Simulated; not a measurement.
# LaPt2Si2 (ThCr2Si2 type): equation of state

One table from this session's results is given with a row withheld; the runs are named, their logs left out.

Program: an electronic-structure code. Level of theory: DFT r²SCAN, scalar-relativistic, plane waves, PAW. These are calculated values, not measurements.

1 further run of the same task is left out (it didn't finish).

## The starting structure

The structure is tetragonal, space group I4/mmm (No. 139). Conventional cell: a = 4.294 Å, b = 4.294 Å, c = 9.963 Å, α = 90.00°, β = 90.00°, γ = 90.00°. Around La (site symmetry 4/mmm) lie 10 Si at 3.28 to 3.74 Å and 8 Pt at 3.29 Å. Pt (site symmetry -4m2) is surrounded by 4 Si at 2.49 Å. Si (site symmetry 4mm) is surrounded by 1 Si at 2.48 Å and 4 Pt at 2.49 Å and 4 La at 3.28 Å.

Structure file:

```
CELL_PARAMETERS angstrom
-2.14701 2.14701 4.98149
2.14701 -2.14701 4.98149
2.14701 2.14701 -4.98149
ATOMIC_POSITIONS crystal
La 0.00000 0.00000 0.00000
Pt 0.75000 0.25000 0.50000
Pt 0.25000 0.75000 0.50000
Si 0.37563 0.37563 0.00000
Si 0.62437 0.62437 0.00000
```

This cell comes from an earlier session at r²SCAN: 18.370 Å³/atom at -0.14 GPa, on a 10×10×10 mesh.

Volume factors to run: 0.980, 1.020, 0.960, 1.040, 1.070.

The first run:

Input file input.yaml:

```yaml
crystal:
  lattice:
    - [-2.1326030511, 2.1326030511, 4.9480592123]
    - [2.1326030511, -2.1326030511, 4.9480592123]
    - [2.1326030511, 2.1326030511, -4.9480592123]
  atoms:
    - { symbol: La, position: [0.0, 0.0, 0.0] }
    - { symbol: Pt, position: [0.75, 0.25, 0.5] }
    - { symbol: Pt, position: [0.25, 0.75, 0.5] }
    - { symbol: Si, position: [0.3756338266, 0.3756338266, 0.0] }
    - { symbol: Si, position: [0.6243661734, 0.6243661734, 0.0] }
basis:
  ecutwfc: 500
  ecutrho_ratio: 4
kpoints:
  mp_grid: { grid: [10, 10, 10] }
hamiltonian:
  xc: r2scan
scf:
  occupations: { method: gaussian, width: 0.05 }
output:
  forces: true
  stress: true
  eigenvalues: true
relax:
  f_tol: 0.01
  max_steps: 40
  cell: { stress_tol: 0.1, fix: [volume] }
```

Command:

```console
$ dft run input.yaml --threads 4 --pin off --max-ram 8192MiB --backend cpu --events-out ev --progress --plain --runs-dir out
```

Among the steps run: Scaling the volume by 0.980; Volume × 1.020; Scaling the volume by 0.960; At 1.040 of the relaxed volume; Volume × 1.070.

One table of the session follows, with a row left open; its other results are not shown here.

It belongs to the step «The fit». 

```
volume (Å³/atom)  energy (meV/atom)  pressure (GPa)
          17.636              12.84            5.91
          18.003               2.92            2.76
          18.370               0.00           -0.14
          18.738               3.37           -2.77
          19.105                  ?               ?
          19.656              34.72           -7.81
```

Estimate the missing values for volume (Å³/atom) = 19.105.

Worked estimate for «energy (meV/atom)». A straight line through the neighbours (18.738, 3.37) and (19.656, 34.72) gives 3.37 + (34.72 − 3.37) × (19.105 − 18.738) / (19.656 − 18.738) = 15.90; a parabola fitted to 3 rows on both sides gives 11.97.

As computed: energy (meV/atom): 12.43; pressure (GPa): -5.06. In «energy (meV/atom)» the line misses by +3.47 and the parabola by -0.46.

Wall-clock times with 5 atoms in the input, where recorded: r2SCAN fixed-volume relaxation (5 runs), 26 to 39 s each; r2SCAN single point, 40 s. They ran on 4 threads of Intel Xeon Platinum 8488C (Sapphire Rapids). The times give a sense of scale, and aren't a controlled comparison. The hosts were shared with other jobs. The program was a development build.
